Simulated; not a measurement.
Mg3Zr on several prototypes, a ranking of structure types by relaxed energy

Computed with the program's Python interface.

`run_prototypes.py`:
```python
# -*- coding: utf-8 -*-
"""Mg3Zr on common prototypes, each relaxed."""

import dft as az
import numpy as np
import spglib


def cu3au(A, B, a):
    return (
        az.Lattice.cubic(a)
        .space_group(221)
        .atom(A, (0, 0, 0))
        .atom(B, (0, 0.5, 0.5))
    )


def fe3al(first, second, a):
    return (
        az.Lattice.fcc(a)
        .space_group(225)
        .atom(first, (0, 0, 0))
        .atom(second, (0.5, 0.5, 0.5))
        .atom(second, (0.25, 0.25, 0.25))
        .primitive()
    )


def reo3(first, second, a):
    return (
        az.Lattice.cubic(a)
        .space_group(221)
        .atom(first, (0, 0, 0))
        .atom(second, (0.5, 0, 0))
    )


def compute(name, crystal):
    calc = (
        crystal.calculation()
        .functional("r2scan")
        .basis(600)
        .kpoints(spacing=0.3)
        .occupations("gaussian", width=0.1)
        .stress()
        .band_table()
    )
    calc = calc.relax(force_tolerance=0.01, cell=True)
    return calc.run(threads=1)


def pressure_gpa(outcome):
    return float(np.trace(outcome.report["stress_gpa"]) / 3)


def space_group(outcome):
    sites = outcome.report["lattice"]["sites"]
    kinds = sorted({site["symbol"] for site in sites})
    cell = (outcome.lattice.cell_ang, [site["position_frac"] for site in sites], [kinds.index(site["symbol"]) for site in sites])
    return spglib.get_spacegroup(cell, symprec=0.01)

# starting lattice constants are rough guesses; the relaxation finds the rest
phases = {}
phases["Cu3Au"] = cu3au("Zr", "Mg", 4.44)
phases["Fe3Al"] = fe3al("Zr", "Mg", 7.05)
phases["ReO3"] = reo3("Zr", "Mg", 4.85)

done = {}
for name, crystal in phases.items():
    try:
        done[name] = compute(name, crystal)
    except az.NonConvergedError as error:
        print(name, "did not converge:", str(error)[:120])

energy = {name: o.report["energy_sigma0_ev"] / len(o.lattice.sites) for name, o in done.items()}
lowest = min(energy.values())
rows = [(name, len(o.lattice.sites), 1000 * (energy[name] - lowest), pressure_gpa(o), space_group(o)) for name, o in done.items()]
rows.sort(key=lambda row: row[2])
print("     phase       atoms  dE (meV/atom)     P (GPa)  space group")
for row in rows:
    print(f"{str(row[0]):>10}  {row[1]:10d}  {row[2]:13.1f}  {row[3]:10.2f}  {str(row[4]):>11}")
print("lowest in energy:", rows[0][0])
```

```console
$ python run_prototypes.py
     phase       atoms  dE (meV/atom)     P (GPa)  space group
     Cu3Au           4            0.0       -0.00  Pm-3m (221)
     Fe3Al           4           65.2       -0.00  Fm-3m (225)
      ReO3           4         1515.9        0.02  Pm-3m (221)
lowest in energy: Cu3Au
```

Notes:
- Pressure is positive in compression.
- The cells are built on prototypes, so most aren't the phase found in nature. Rows bear the name of their start, and a relaxation keeps or raises the symmetry. Differences under about 40 meV an atom lie within the error of mesh and functional.
- Finished in 110 s on 1 thread of Arm Neoverse V1 (shared host), peak memory 1 GiB.
